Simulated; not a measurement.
Method: DFT PBE, scalar-relativistic, plane waves, PAW. All cells share a 420 eV cutoff and Γ-centred k meshes spaced about 0.3 Å⁻¹ or finer (0.25 for metals, 2π included). Collinear spin where magnetic atoms keep a moment.

Structures of In2WSe3, relaxed with PBE:

A. (no moments)

```
In W Se
1.0
     3.48049    0.00000    0.00000
    -1.74024    3.01419    0.00000
     0.00000    0.00000   15.47133
In W Se
2 1 3
Direct
  0.66667 0.33333 0.63365
  0.66667 0.33333 0.36635
  0.00000 0.00000 0.00000
  0.33333 0.66667 0.89512
  0.33333 0.66667 0.10488
  0.00000 0.00000 0.50000
```

B. (ferromagnetic moments up to 0.9 μB)

```
In W Se
1.0
     7.64638    0.00000    0.00000
    -3.82319    6.62196    0.00000
     0.00000    0.00000    6.23248
In W Se
4 2 6
Direct
  0.33333 0.66667 0.00000
  0.33333 0.66667 0.50000
  0.66667 0.33333 0.50000
  0.66667 0.33333 0.00000
  0.00000 0.00000 0.00000
  0.00000 0.00000 0.50000
  0.72925 0.00000 0.75000
  0.00000 0.27075 0.25000
  0.27075 0.00000 0.25000
  0.72925 0.72925 0.25000
  0.27075 0.27075 0.75000
  0.00000 0.72925 0.75000
```

With PBE the energies per atom relative to A are: B +102 meV.

Question: Does r2SCAN, as single points on these cells at 500 eV, keep the order?

Answer: The order stays A < B.

```json
{"cell": "A", "group": "P-6m2", "coarse PBE screen (meV/atom, to 10)": "0", "PBE, fine mesh (meV/atom)": "0", "r2SCAN at the PBE cell (meV/atom)": "0", "r2SCAN pressure (GPa)": "-1.4", "gap PBE (eV)": "0.00", "gap r2SCAN (eV)": "0.00"}
{"cell": "B", "group": "P6_3/mcm", "coarse PBE screen (meV/atom, to 10)": "190", "PBE, fine mesh (meV/atom)": "102", "r2SCAN at the PBE cell (meV/atom)": "88", "r2SCAN pressure (GPa)": "-1.1", "gap PBE (eV)": "0.00", "gap r2SCAN (eV)": "0.00"}
```

Energies count from A, gaps are read on the mesh, and pressure is positive in compression.

No dispersion correction is applied, so the spacing and binding between layers, chains or molecules are poorly described (P-6m2), and this can change margins and order among such cells. These runs have no spin–orbit coupling, which can matter for W. With atoms moved at random, A ended within 5 meV/atom of its own energy, in a cell of lower symmetry. Other cells relaxed within their symmetry can be saddle points.

Wall-clock times, where recorded: r2SCAN single point (2 runs, 6 to 12 atoms), 48 s to 6.9 min each on one thread; PBE phonon run, 9.3 min on 3 threads; PBE cell relaxation (2 runs, 6 to 12 atoms), 6 to 13 min each on one thread. They ran on Intel Xeon at 2.7 GHz. Launch command of the longest: `dft run input.yaml --threads 1 --pin off --max-ram 2560MiB --backend cpu --events-out ev --progress --plain --runs-dir out`. Each time covers all that its run computed. The hosts were shared, so the times are rough. The program was a development build.
